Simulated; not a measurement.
**Cs (diamond type): a single-point run**

Aim: a sound single-point run of Cs (diamond type). The structure is shown as the input types it.

Computed with an electronic-structure code (DFT, PBE, all-electron PAW with datasets made for the crystal, scalar-relativistic, unless a step's input says otherwise).

1 further run of the same task is left out (it didn't finish).

## (1) The structure to begin with

Symmetry: Fd-3m, No. 227, cubic system. The conventional cell has a = 11.430 Å, b = 11.430 Å, c = 11.430 Å, α = 90.00°, β = 90.00°, γ = 90.00°.

Structure file:

```
CELL_PARAMETERS angstrom
0.00000 5.71484 5.71484
5.71484 0.00000 5.71484
5.71484 5.71484 0.00000
ATOMIC_POSITIONS crystal
Cs 0.87500 0.87500 0.87500
Cs 0.12500 0.12500 0.12500
```

## (2) Running it

Input file input.yaml:

```yaml
crystal:
  lattice:
    - [0.0, 5.7148403267, 5.7148403267]
    - [5.7148403267, 0.0, 5.7148403267]
    - [5.7148403267, 5.7148403267, 0.0]
  atoms:
    - { symbol: Cs, position: [-0.125, -0.125, -0.125] }
    - { symbol: Cs, position: [0.125, 0.125, 0.125] }
kpoints:
  mp_grid: { grid: [1, 1, 1] }
scf:
  occupations: { method: fermi_dirac, width: 0.08 }
  max_iter: 80
hamiltonian:
  xc: pbe
  pseudopotentials: { kind: all_electron, datasets: crystal }
output:
  forces: true
  stress: true
  eigenvalues: true
```

Started as:

```
$ dft run input.yaml --threads 1 --pin off --max-ram 2048MiB --backend cpu --events-out ev --progress --plain --runs-dir out
```

Q: Will this input give a usable result? If not, why, and what should change?

The run converged and reported no error, with warnings (crystal datasets made). That alone doesn't make the input a sound one.

Look at the input: kpoints.mp_grid.grid is [1, 1, 1]. Band dispersion is ignored when only one k-point is used.

Run again and compare: set kpoints.mp_grid.grid to [6, 6, 6].

Of two timed runs behind this (inputs of 2 atoms), the shorter took 1.2 s of wall time and the longer 4.1 s, on one thread of Intel Xeon Platinum 8375C (Ice Lake). The hosts were shared, so the times are rough. The program was a development build.
